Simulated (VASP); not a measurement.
Crystal: Zn2SnN2.

```
Zn Sn N
1.0
     3.24381    0.00000    0.00000
     1.61867    3.03250    0.00000
     0.29800   -0.09799    7.84651
Zn Sn N
2 1 2
Direct
  0.63740 0.77207 0.32577
  0.28515 0.42853 0.60597
  0.02537 0.89576 0.93677
  0.31438 0.41196 0.36126
  0.73767 0.49332 0.77309
```

The cell was built by a generator and needn't be a form met in nature.

* Program: VASP 6.6.1
* Task: relaxation of cell and atoms
* Functional: PBE
* Potentials or basis: VASP PAW PBE potentials, release 64 (Zn, Sn_d, N)
* Cutoff: 520 eV
* k mesh: 10 × 10 × 4
* Occupations: gaussian, width 0.1 eV
* Spin: no spin polarisation

At the start: pressure 0.7 GPa; volume 15.44 Å³/atom.

Q: How do energy, volume and symmetry change on relaxing?

A: Over 88 steps the energy falls by 9.9 meV/atom and the volume is 15.64 Å³/atom (+1.3 %); space group P1 (No. 1, to 0.05 Å).

Step by step:
```csv
step,energy change (eV),largest force (eV/Å),pressure (GPa),volume (Å³)
1,0.0000,0.0657,0.72,77.18
4,-0.0059,0.1084,-0.07,77.98
7,-0.0095,0.0969,-0.06,78.71
10,-0.0129,0.1107,0.06,79.01
13,-0.0142,0.0457,0.03,79.33
16,-0.0145,0.0628,-0.13,79.57
19,-0.0155,0.0502,0.10,79.71
22,-0.0169,0.0355,-0.05,80.04
25,-0.0178,0.0930,0.04,80.10
28,-0.0184,0.1069,0.06,80.16
31,-0.0219,0.1015,-0.14,80.57
34,-0.0229,0.1298,-0.23,80.75
37,-0.0258,0.2515,0.21,80.51
40,-0.0314,0.1389,-0.38,80.63
43,-0.0409,0.0985,0.36,79.37
46,-0.0445,0.0631,-0.17,79.32
49,-0.0458,0.0735,-0.15,79.12
52,-0.0467,0.0749,0.00,78.75
55,-0.0479,0.0367,0.03,78.32
58,-0.0482,0.0238,-0.04,78.24
61,-0.0485,0.0259,0.00,78.20
64,-0.0489,0.0258,0.01,78.11
67,-0.0492,0.0171,0.07,77.93
70,-0.0493,0.0239,-0.06,78.01
73,-0.0495,0.0149,-0.01,78.03
76,-0.0496,0.0171,0.02,78.10
79,-0.0496,0.0149,-0.01,78.15
82,-0.0497,0.0147,0.00,78.18
85,-0.0497,0.0159,-0.03,78.19
88,-0.0497,0.0087,0.02,78.18
```

Final structure:
```
Zn Sn N
1.0
     3.23871   -0.00255    0.24590
     1.61381    3.02165    0.16376
     0.93102    0.01867    8.05647
Zn Sn N
2 1 2
Direct
  0.73533 0.79594 0.32409
  0.27976 0.43326 0.60439
  0.91138 0.85933 0.93367
  0.39567 0.43594 0.36470
  0.67783 0.47717 0.77602
```

Time and hardware: the PBE cell relaxation behind this (5 atoms in its input) needed 51 min of wall time on 4 MPI ranks of Intel Xeon 6975P-C (Granite Rapids). Command: `mpirun -np 4 vasp_std > vasp.out`. The host was shared with other jobs, which can slow a run.
